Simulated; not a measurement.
# CuO (P-6m2): further runs

Aim: see how the results for CuO move with the level of theory and the settings. Levels: LDA, PBE, PBEsol+U. Tasks: relaxation of cell and atoms.

Program: an electronic-structure code. These are calculated values, not measurements. Logs are shortened: lines on timing, memory, paths and dates and some standing lists are left out, and cuts for length are marked.

### 1 The structure

Symmetry: P-6m2, No. 187, hexagonal system. Conventional cell: a = 2.836 Å, b = 2.836 Å, c = 2.768 Å, α = 90.00°, β = 90.00°, γ = 120.00°. Around Cu (site symmetry -6m2) lie 6 O at 2.14 Å. Around O (site symmetry -6m2) lie 6 Cu at 2.14 Å.

Measurements of this composition are mostly on another form, of space group No. 15.

### 2 Relaxation of cell and atoms, LDA

Input file input.yaml:

```yaml
crystal:
  lattice:
    - [2.83632511, 0.0, 0.0]
    - [-1.41816255, 2.4563296, 0.0]
    - [0.0, 0.0, 2.76811278]
  atoms:
    - { symbol: Cu, position: [0.0, 0.0, 0.0] }
    - { symbol: O, position: [0.6666666667, 0.3333333333, 0.5] }
hamiltonian:
  xc: lda
  pseudopotentials: { kind: paw }
kpoints:
  mp_grid: { grid: [11, 11, 10] }
scf:
  occupations: { method: fermi_dirac, width: 0.05 }
output:
  forces: true
  stress: true
  eigenvalues: true
relax:
  f_tol: 0.01
  max_steps: 40
  cell: { stress_tol: 0.05 }
```

Potentials or basis: built-in PAW.

Started as:

```bash
> dft run input.yaml --threads 2 --pin off --max-ram 5632MiB --backend cpu --events-out ev --progress --plain --runs-dir out
```

Log:

```text
Warning: RAYON_NUM_THREADS=2 ignored (pool sized by the plan → 2); use --threads N
Engine: dft, aarch64-unknown-linux-gnu
Pseudopotentials: kind: paw
Pseudopotential: Cu, paw, valence charge 19, recommended cutoff 420 eV (normal), Cu.paw
Pseudopotential: O, paw, valence charge 6, recommended cutoff 420 eV (normal), O.paw
Functional definition: SPW92
  exchange = slater_x
  correlation = pw_c
Crystal: 2 atoms, lattice volume = 19.285 Å³
Basis set: ecut = 420 eV, 405 PW (Γ)
Bands: 17, of which v1, the nominal top of the filled ones, is band 13 counted from 1 (12 counted from 0)
Symmetry: 12 space group operations
Space group: P-6m2 (ITA 187), of the structure as read, at distance tolerance 2.7e-5 Å
k-points: 96 of 1210 (time reversal used)
Non-local potential: Cu, projectors of the file, l = 0: 3, l = 1: 2, l = 2: 3, l = 3: 1
Non-local potential: O, projectors of the file, l = 0: 2, l = 1: 2, l = 2: 1
PAW form: soft (Blöchl's): semilocal exchange-correlation on the pseudo side does not see the compensation charge
PAW frozen core: Cu, regenerated for the run's functional, and the local potential with it (the file was generated under x = pbe(κ = 0.804, μ = 0.2195149727645171), c = pbe(β = 0.06672455060314922))
PAW frozen core: O, regenerated for the run's functional, and the local potential with it (the file was generated under x = pbe(κ = 0.804, μ = 0.2195149727645171), c = pbe(β = 0.06672455060314922))
PAW one-centre angular grid: Cu, 590 points (default); XC on 64 Gauss nodes
PAW one-centre angular grid: O, 110 points (default); XC on 64 Gauss nodes
Initial density: superposition of atomic densities (neutral atoms: chi_scale 0, normalization atom), corrected by the library's trained network
Initial wavefunctions: pseudopotential atomic-orbital guess
Functional: x = slater, c = lda
SCF iter   1: F=—  HF=-7108.920489 eV  |F-HF|=—  |Δ(HF+E_count)|=         —  Δρ=2.48e-2  dr2=7.49e-2  ethr=1.77e-3  ⟨swp⟩=5.5  Hψ=6984  notcnv=0
preconditioner: auto → none  [metal: Δε(μ)=0.011 eV  Ē_g=14.586 eV  σ=0.050 eV  W_gap=0.06  n_scr=8 (ndim 8)  ℏωp=34.9 eV  f_vac=0.003  D(μ)=3.01/eV (n_scr^D=58)  sad-step TF]
SCF iter   2: F=—  HF=-7108.903810 eV  |F-HF|=—  |Δ(HF+E_count)|=   1.67e-2  Δρ=1.22e-2  dr2=2.97e-2  ethr=3.00e-4  ⟨swp⟩=2.7  Hψ=3319  notcnv=0
SCF iter   3: F=—  HF=-7108.897551 eV  |F-HF|=—  |Δ(HF+E_count)|=   6.26e-3  Δρ=3.87e-3  dr2=3.35e-3  ethr=1.19e-4  ⟨swp⟩=2.0  Hψ=2015  notcnv=0
SCF iter   4: F=—  HF=-7108.896911 eV  |F-HF|=—  |Δ(HF+E_count)|=   6.39e-4  Δρ=1.65e-3  dr2=5.69e-4  ethr=1.34e-5  ⟨swp⟩=1.0  Hψ=1632  notcnv=0
SCF iter   5: F=—  HF=-7108.896792 eV  |F-HF|=—  |Δ(HF+E_count)|=   1.19e-4  Δρ=2.97e-4  dr2=1.87e-5  ethr=2.28e-6  ⟨swp⟩=1.0  Hψ=1635  notcnv=0
SCF iter   6: F=—  HF=-7108.896787 eV  |F-HF|=—  |Δ(HF+E_count)|=   4.66e-6  Δρ=3.08e-5  dr2=1.94e-7  ethr=7.47e-8  ⟨swp⟩=1.2  Hψ=1761  notcnv=0
SCF iter   7: F=-7108.896787 eV  HF=-7108.896787 eV  |F-HF|=4.37e-11  |Δ(HF+E_count)|=   1.38e-8  Δρ=8.64e-7  dr2=7.65e-11  ethr=4.00e-10  ⟨swp⟩=4.8  Hψ=6532  notcnv=0
SCF 1 converged in 7 iterations: F = -7108.896787 eV  dr2 = 7.65e-11
relax step   1: F+E_penalty+E_count = -7108.89678733 eV  Δ(F+E_penalty+E_count) = +0.000e0 eV  max|allowed force component| = 1.850e-17 eV/Å  Δτ_max = 0.0000 Å  P = -16.319 GPa  Ω = 19.285 Å³  (7 SCF iters, dr2 threshold 1.00e-7 eV, accepted)
Crystal: 2 atoms, lattice volume = 18.484 Å³
Basis set: ecut = 420 eV, 381 PW (Γ)
Initial density: handed on by an earlier stage of this run
Initial wavefunctions: those handed on with the density
iter 1 solved again at ethr=4.66e-5 eV; its pass at ethr=3.10e-3 eV (dr2=1.17e-2 eV) is discarded
SCF iter   1: F=—  HF=-7108.987103 eV  |F-HF|=—  |Δ(HF+E_count)|=         —  Δρ=9.11e-3  dr2=1.17e-2  ethr=4.66e-5  ⟨swp⟩=1.0  Hψ=9691  notcnv=0
preconditioner: auto → none  [metal: Δε(μ)=0.009 eV  Ē_g=15.132 eV  σ=0.050 eV  W_gap=0.04  n_scr=8 (ndim 8)  ℏωp=35.6 eV  f_vac=0.000  D(μ)=3.02/eV (n_scr^D=58)]
SCF iter   2: F=—  HF=-7108.985371 eV  |F-HF|=—  |Δ(HF+E_count)|=   1.73e-3  Δρ=3.25e-3  dr2=1.65e-3  ethr=4.66e-5  ⟨swp⟩=1.1  Hψ=1645  notcnv=0
SCF iter   3: F=—  HF=-7108.985058 eV  |F-HF|=—  |Δ(HF+E_count)|=   3.13e-4  Δρ=6.37e-4  dr2=4.27e-5  ethr=6.60e-6  ⟨swp⟩=1.9  Hψ=2287  notcnv=0
SCF iter   4: F=—  HF=-7108.985047 eV  |F-HF|=—  |Δ(HF+E_count)|=   1.14e-5  Δρ=1.44e-4  dr2=1.36e-6  ethr=1.71e-7  ⟨swp⟩=2.3  Hψ=2484  notcnv=0
[... 62 lines left out ...]
SCF iter   3: F=-7109.005274 eV  HF=-7109.005274 eV  |F-HF|=2.02e-7  |Δ(HF+E_count)|=   7.87e-7  Δρ=3.74e-5  dr2=1.51e-7  ethr=1.60e-8  ⟨swp⟩=2.1  Hψ=2332  notcnv=0
iter 4 did not close the SCF: its close was put off for the readings that it lacked (scf_convergence_deferred on its scf_iter line)
SCF iter   4: F=-7109.005274 eV  HF=-7109.005274 eV  |F-HF|=2.97e-10  |Δ(HF+E_count)|=   3.18e-8  Δρ=7.49e-6  dr2=3.77e-9  ethr=6.03e-10  ⟨swp⟩=2.1  Hψ=2204  notcnv=0
iter 5 did not close the SCF: its close was put off for the readings that it lacked (scf_convergence_deferred on its scf_iter line)
SCF iter   5: F=-7109.005274 eV  HF=-7109.005274 eV  |F-HF|=1.85e-10  |Δ(HF+E_count)|=   1.30e-9  Δρ=7.07e-7  dr2=3.46e-11  ethr=1.51e-11  ⟨swp⟩=2.0  Hψ=2332  notcnv=0
SCF iter   6: F=-7109.005274 eV  HF=-7109.005274 eV  |F-HF|=1.82e-12  |Δ(HF+E_count)|=  2.55e-11  Δρ=4.33e-8  dr2=2.72e-13  ethr=1.00e-12  ⟨swp⟩=1.0  Hψ=4845  notcnv=0
SCF 7 converged in 6 iterations: F = -7109.005274 eV  dr2 = 2.72e-13
relax step   7: F+E_penalty+E_count = -7109.00527390 eV  Δ(F+E_penalty+E_count) = -3.087e-4 eV  max|allowed force component| = 1.388e-17 eV/Å  Δτ_max = 0.0000 Å  P = +0.011 GPa  Ω = 17.726 Å³  energy of the carried Pulay correction = +2.574e-4 eV  (6 SCF iters, dr2 threshold 2.00e-7 eV, accepted)
iter 1 solved again at ethr=2.00e-9 eV; its pass at ethr=3.10e-3 eV (dr2=5.00e-7 eV) is discarded
SCF iter   1: F=—  HF=-7109.005050 eV  |F-HF|=—  |Δ(HF+E_count)|=         —  Δρ=2.15e-5  dr2=1.30e-8  ethr=2.00e-9  ⟨swp⟩=4.0  Hψ=12483  notcnv=0
SCF iter   2: F=—  HF=-7109.005049 eV  |F-HF|=—  |Δ(HF+E_count)|=   2.58e-7  Δρ=9.50e-6  dr2=1.93e-9  ethr=5.21e-11  ⟨swp⟩=2.0  Hψ=2211  notcnv=0
SCF iter   3: F=—  HF=-7109.005049 eV  |F-HF|=—  |Δ(HF+E_count)|=  2.47e-10  Δρ=1.25e-6  dr2=5.72e-11  ethr=7.70e-12  ⟨swp⟩=2.0  Hψ=2283  notcnv=0
iter 4 did not close the SCF: its close was put off for the readings that it lacked (scf_convergence_deferred on its scf_iter line)
SCF iter   4: F=-7109.005049 eV  HF=-7109.005049 eV  |F-HF|=2.27e-11  |Δ(HF+E_count)|=  1.55e-11  Δρ=4.05e-7  dr2=1.29e-11  ethr=1.00e-12  ⟨swp⟩=2.6  Hψ=2343  notcnv=0
iter 5 did not close the SCF: its close was put off for the readings that it lacked (scf_convergence_deferred on its scf_iter line)
SCF iter   5: F=-7109.005049 eV  HF=-7109.005049 eV  |F-HF|=0.00e0  |Δ(HF+E_count)|=  6.37e-12  Δρ=5.22e-8  dr2=1.48e-13  ethr=1.00e-12  ⟨swp⟩=1.0  Hψ=1632  notcnv=0
iter 6 did not close the SCF: its close was put off for the readings that it lacked (scf_convergence_deferred on its scf_iter line)
SCF iter   6: F=-7109.005049 eV  HF=-7109.005049 eV  |F-HF|=9.09e-13  |Δ(HF+E_count)|=  1.82e-12  Δρ=8.14e-9  dr2=9.44e-15  ethr=1.00e-12  ⟨swp⟩=1.0  Hψ=1632  notcnv=0
iter 7 did not close the SCF: its close was put off for the readings that it lacked (scf_convergence_deferred on its scf_iter line)
SCF iter   7: F=-7109.005049 eV  HF=-7109.005049 eV  |F-HF|=9.09e-13  |Δ(HF+E_count)|=  9.09e-13  Δρ=2.35e-9  dr2=8.89e-16  ethr=1.00e-12  ⟨swp⟩=1.0  Hψ=1632  notcnv=0
SCF iter   8: F=-7109.005049 eV  HF=-7109.005049 eV  |F-HF|=9.09e-13  |Δ(HF+E_count)|=  9.09e-13  Δρ=8.45e-10  dr2=7.74e-17  ethr=1.00e-12  ⟨swp⟩=1.9  Hψ=4164  notcnv=0
SCF 8 converged in 8 iterations: F = -7109.005049 eV  dr2 = 7.74e-17
relax step   8: F+E_penalty+E_count = -7109.00504949 eV  Δ(F+E_penalty+E_count) = +2.244e-4 eV  max|allowed force component| = 4.626e-18 eV/Å  Δτ_max = 0.0000 Å  P = -0.001 GPa  Ω = 17.726 Å³  stress off target by 1.90e-2 GPa  SCF on the basis re-selected at this cell (its energy is not comparable with the rows above)  (8 SCF iters)
basis re-selected at this cell: Δ(F+E_penalty+E_count) = +2.244e-4 eV, ΔP = -0.012 GPa vs the last step (what re-selecting the basis moved, of the pressure what is left beyond the Pulay correction that the steps carried, after the strain that the cell walked since its last selection, with what the two solves' SCF thresholds leave and, on support functions, any second-order correction that the steps lacked; it is no measure of the basis error at this ecutwfc). This SCF's stress stands 1.90e-2 GPa from its target on what of the cell is left free (relax.cell.stress_tol is 5.00e-2 GPa) and its largest allowed force component is 4.63e-18 eV/Å (relax.f_tol is 1.00e-2 eV/Å): within both
SCF converged after 8 iterations
Free energy (F): -7109.005049 eV
Harris-Foulkes:  -7109.005049 eV  (|F-HF|=9.09e-13)
Internal energy: -7108.982869 eV  (E = F + TS)
E sigma→0 (E₀):  -7108.993959 eV
Entropy (-TS):   -0.022181 eV (-11.090 meV/atom)
Fermi energy:    13.955218 eV
--- Per-component energies (eV) ---
  E_band       = -373.171914
  E_kinetic    = 471.769352
  E_local      = -4505.301797  (includes V_loc(G=0)·N_el)
  E_nonlocal   = 448.239188
  E_hartree    = 1954.703874
  E_xc         = -160.645028
  E_vxc        = -207.531841  (∫ρ·V_xc dr)
  E_paw        = -1740.918205  (= ΣΔE_a)
  E_vpaw       = -489.757029  (= ΣTr[D̂ρ^β])
  E_aug_tail   = 0.002466  (compensation charges beyond the density's cutoff)
  E_ewald      = -3577.379301
  E_core_change = 0.546582  (= ΣΔE_core)
  E_smearing   = -0.022181  (= −TS)
  E_closure    = -0.000000  (closes the sum)
  Σ components = -7109.005049   (vs F -7109.005049, Δ=0.00e0)
--- Forces (eV/Å), atoms counted from 1 ---
  atom   1  Cu    -0.00000000    -0.00000000    -0.00000000
  atom   2  O     -0.00000000    -0.00000000    -0.00000000
  max |Σ_I F_I| component: 4.63e-17 eV/Å
--- Stress (GPa, compression-positive) ---
        0.007800      -0.000000      -0.000000
       -0.000000       0.007800      -0.000000
       -0.000000       0.000000      -0.018962
  P = ⅓ Tr σ = -0.0011 GPa (-0.011 kbar)
--- Band table (eV; the first three rows and the last of 96) ---
  k-point 0: bands = ["-97.4754", "-55.4390", "-55.2110", "-55.2110", "-5.8606", "9.7050", "9.7050", "10.3315", "11.2899", "12.0302", "12.0302", "13.8177", "13.8177", "15.3967", "29.6787", "30.2712", "30.2712"]
  k-point 1: bands = ["-97.4752", "-55.4434", "-55.2106", "-55.2106", "-5.7513", "9.7254", "9.7590", "9.7590", "11.3078", "11.9255", "11.9255", "13.8466", "13.8466", "15.9946", "29.1301", "30.5267", "30.5267"]
  k-point 2: bands = ["-97.4744", "-55.4548", "-55.2097", "-55.2097", "-5.4480", "8.3286", "9.8996", "9.8996", "11.5841", "11.7033", "11.7033", "13.8742", "13.8742", "17.2077", "27.5968", "31.2849", "31.2849"]
  k-point 95: bands = ["-97.4692", "-55.4796", "-55.2304", "-55.2248", "-3.5416", "7.3550", "7.4644", "9.1604", "11.5912", "12.2396", "12.4163", "13.3675", "14.5963", "19.9610", "22.1179", "26.5360", "29.2565"]
--- Relaxed structure (6 steps of the walk, 6 accepted, 2 SCFs on fresh bases) ---
  F+E_penalty+E_count = -7109.00504949 eV   max|allowed force component| = 4.626e-18 eV/Å   (the final SCF, on the basis selected at the relaxed cell)
  cell:  # Å, volume = 17.7264 Å³
    - [2.7951916665368297, -2.844886798576821e-9, -3.573256265549235e-18]
    - [-1.3975958308046708, 2.4207069930898992, 1.7866281296250716e-18]
    - [-3.487321075180703e-18, 1.5655466667863377e-33, 2.6197910088521694]
  atoms:
    - { symbol: Cu, position: [-3.700743415524895e-17, -4.598233426152797e-34, 4.48436221037329e-36] }
    - { symbol: O, position: [0.6666666666666667, 0.3333333333333333, 0.5] }
```

Run time: 13 s. Hardware: 2 threads of Arm Neoverse V2, shared host; peak memory 0.33 GiB.

What came out:

```
Free energy                            : -7109.0050 eV
Relaxed volume                         : 8.86 Å³/atom
Relaxed cell                           : a = 2.795 Å, b = 2.795 Å, c = 2.620 Å, α = 90.00°, β = 90.00°, γ = 120.00°
Space group after relaxing (to 0.05 Å) : P-6m2 (No. 187)
Energy gained by relaxing              : 54.1 meV/atom
Ionic steps                            : 8
Pressure after relaxing                : 0.0 GPa
Band gap on the k mesh                 : none (metal or under the smearing width)
```

The path:
```csv
step,energy change (eV),largest force (eV/Å),volume (Å³)
1,0.0000,0.0000,19.29
2,-0.0883,0.0000,18.48
3,-0.1150,0.0000,17.64
4,-0.1149,0.0000,17.77
5,-0.1150,0.0000,17.76
6,-0.1082,0.0000,17.76
7,-0.1085,0.0000,17.73
8,-0.1083,0.0000,17.73
```

Final structure:
```cif
data_structure
_symmetry_space_group_name_H-M 'P 1'
_symmetry_Int_Tables_number 1
_cell_length_a 2.7952
_cell_length_b 2.7952
_cell_length_c 2.6198
_cell_angle_alpha 90.000
_cell_angle_beta 90.000
_cell_angle_gamma 120.000
_cell_volume 17.73
loop_
_atom_site_label
_atom_site_type_symbol
_atom_site_fract_x
_atom_site_fract_y
_atom_site_fract_z
_atom_site_occupancy
Cu1 Cu 0.00000 0.00000 0.00000 1
O1 O 0.66667 0.33333 0.50000 1
```

Caveat: the plane-wave basis is chosen anew once the cell has moved, so the energies of steps on either side of that aren't comparable; the pressure holds a Pulay correction of +1.1 GPa for the finite cutoff; an odd number of electrons without spin polarisation forces a metal; a magnetic or distorted state may lie lower; the run has no spin polarisation; semilocal functionals often make such compounds metallic where correlation or magnetic order opens a gap, which also shifts bond lengths; the PAW data sets come from PBE, with cores solved anew for the run's functional, which leaves a small shift of forces and pressure. With open d or f shells a metallic result of LDA can be an artefact of self-interaction; +U or a hybrid may open a gap.

### 3 Relaxation of cell and atoms, PBE

Edit input.yaml of step 2 so:

```diff
@@ -9,3 +9,3 @@
 hamiltonian:
-  xc: lda
+  xc: pbe
   pseudopotentials: { kind: paw }
@@ -19,2 +19,6 @@
   eigenvalues: true
+  write_density: true
+  write_potential: true
+  elf: true
+  volumetric_format: npy
 relax:
```

Potentials or basis: built-in PAW.

Started as:

```bash
> dft run input.yaml --threads 2 --pin off --max-ram 5632MiB --backend cpu --events-out ev --progress --plain --runs-dir out
```

Wall time 13 s (2 threads of Arm Neoverse V2, shared host); peak memory 0.33 GiB.

It converged, with:

```yaml
Free_energy: -7190.5620 eV
Relaxed_volume: 9.69 Å³/atom
Relaxed_cell: a = 2.885 Å, b = 2.885 Å, c = 2.688 Å, α = 90.00°, β = 90.00°, γ = 120.00°
Space_group_after_relaxing_to_0.05_Å: P-6m2 (No. 187)
Energy_gained_by_relaxing: 9.5 meV/atom
Ionic_steps: 7
Pressure_after_relaxing: 0.0 GPa
Band_gap_on_the_k_mesh: none (metal or under the smearing width)
```

The path:
```
step  energy change (eV)  largest force (eV/Å)  volume (Å³)
   1              0.0000                0.0000        19.29
   2             -0.0169                0.0000        19.39
   3             -0.0180                0.0000        19.38
   4             -0.0180                0.0000        19.37
   5             -0.0189                0.0000        19.37
   6             -0.0189                0.0000        19.38
   7             -0.0190                0.0000        19.38
```

Final structure:
```yaml
crystal:
  lattice:
    - [2.88508, 0.00000, 0.00000]
    - [-1.44254, 2.49855, 0.00000]
    - [0.00000, 0.00000, 2.68839]
  atoms:
    - { symbol: Cu, position: [0.00000, 0.00000, 0.00000] }
    - { symbol: O, position: [0.66667, 0.33333, 0.50000] }
```

Levels at points of the mesh, in eV from the Fermi level:
| k point | band 10 | band 11 | band 12 | band 13 | band 14 | band 15 | band 16 | band 17 |
| --- | --- | --- | --- | --- | --- | --- | --- | --- |
| (0.00, 0.00, 0.00) | -1.69 | -1.69 | -0.12 | -0.12 | 1.04 | 15.56 | 15.82 | 15.82 |
| (0.00, 0.00, -0.50) | -2.14 | -1.31 | -0.24 | -0.24 | 7.25 | 7.36 | 20.36 | 20.36 |

Caveat: the plane-wave basis is chosen anew once the cell has moved, so the energies of steps on either side of that aren't comparable; the pressure holds a Pulay correction of +0.7 GPa for the finite cutoff; an odd number of electrons without spin polarisation forces a metal; a magnetic or distorted state may lie lower; the run has no spin polarisation; semilocal functionals often make such compounds metallic where correlation or magnetic order opens a gap, which also shifts bond lengths.

### 4 Relaxation of cell and atoms, PBEsol+U

Edit input.yaml of step 3 so:

```diff
@@ -9,4 +9,5 @@
 hamiltonian:
-  xc: pbe
+  xc: pbesol
   pseudopotentials: { kind: paw }
+  hubbard: { sites: [{ species: Cu, l: d, u_eff: 5.3 }] }
 kpoints:
```

Started as:

```bash
> dft run input.yaml --threads 2 --pin off --max-ram 5632MiB --backend cpu --events-out ev --progress --plain --runs-dir out
```

Run time: 20 s. Hardware: 2 threads of Arm Neoverse V2, shared host; peak memory 0.33 GiB.

The run converged. Its results:

| Property | Result |
| --- | --- |
| Free energy | -7146.4802 eV |
| Relaxed volume | 9.39 Å³/atom |
| Relaxed cell | a = 2.860 Å, b = 2.860 Å, c = 2.651 Å, α = 90.00°, β = 90.00°, γ = 120.00° |
| Space group after relaxing (to 0.05 Å) | P-6m2 (No. 187) |
| Energy gained by relaxing | 15.6 meV/atom |
| Ionic steps | 9 |
| Pressure after relaxing | 0.0 GPa |
| Band gap on the k mesh | none (metal or under the smearing width) |

Step by step:
```csv
step,energy change (eV),largest force (eV/Å),volume (Å³)
1,0.0000,0.0000,19.29
2,-0.0249,0.0000,19.07
3,-0.0332,0.0000,18.72
4,-0.0330,0.0000,18.78
5,-0.0330,0.0000,18.78
6,-0.0312,0.0000,18.78
7,-0.0313,0.0000,18.78
8,-0.0313,0.0000,18.77
9,-0.0313,0.0000,18.77
```

Final structure:
```
CELL_PARAMETERS angstrom
2.85955 0.00000 0.00000
-1.42978 2.47644 0.00000
0.00000 0.00000 2.65114
ATOMIC_POSITIONS crystal
Cu 0.00000 0.00000 0.00000
O 0.66667 0.33333 0.50000
```

Levels at points of the mesh, in eV from the Fermi level:
| k point | band 10 | band 11 | band 12 | band 13 | band 14 | band 15 | band 16 | band 17 |
| --- | --- | --- | --- | --- | --- | --- | --- | --- |
| (0.00, 0.00, 0.00) | -2.43 | -1.89 | -0.20 | -0.20 | 1.89 | 16.43 | 16.70 | 16.70 |
| (0.00, 0.00, -0.50) | -3.40 | -2.13 | -0.15 | -0.15 | 8.04 | 8.25 | 21.60 | 21.60 |

Eigenvalues of the final occupation matrices:
```
  site  spin  trace               eigenvalues
site 1     1   4.80  0.91 0.91 0.99 0.99 1.00
```

Caveat: the plane-wave basis is chosen anew once the cell has moved, so the energies of steps on either side of that aren't comparable; the pressure holds a Pulay correction of +0.8 GPa for the finite cutoff; an odd number of electrons without spin polarisation forces a metal; a magnetic or distorted state may lie lower; the run has no spin polarisation; U without spin polarisation on a metal has little footing; the PAW data sets come from PBE, with cores solved anew for the run's functional, which leaves a small shift of forces and pressure.

### 5 Overview

```csv
level,U,hubbard projectors,double counting,gap on the mesh (eV),pressure (GPa),relaxed volume (Å³/atom)
LDA,-,-,-,none,0.0,8.86
PBE,-,-,-,none,0.0,9.69
PBEsol+U,Cu d U = 5.3 eV,ortho-atomic (the default),fll (the default),none,0.0,9.39
```

Alike in all rows: task relaxation of cell and atoms; potentials or basis built-in PAW; no spin polarisation; cell relaxed; k mesh 11 × 11 × 10; cutoff (eV) 420; smearing fermi-dirac 0.05 eV.

Caveats: the plane-wave basis is chosen anew once the cell has moved, so the energies of steps on either side of that aren't comparable; an odd number of electrons without spin polarisation forces a metal; a magnetic or distorted state may lie lower; the run has no spin polarisation; semilocal functionals often make such compounds metallic where correlation or magnetic order opens a gap, which also shifts bond lengths (some runs); the PAW data sets come from PBE, with cores solved anew for the run's functional, which leaves a small shift of forces and pressure (some runs); U without spin polarisation on a metal has little footing (some runs).

Absolute energies hang on the potentials; compare differences alone.
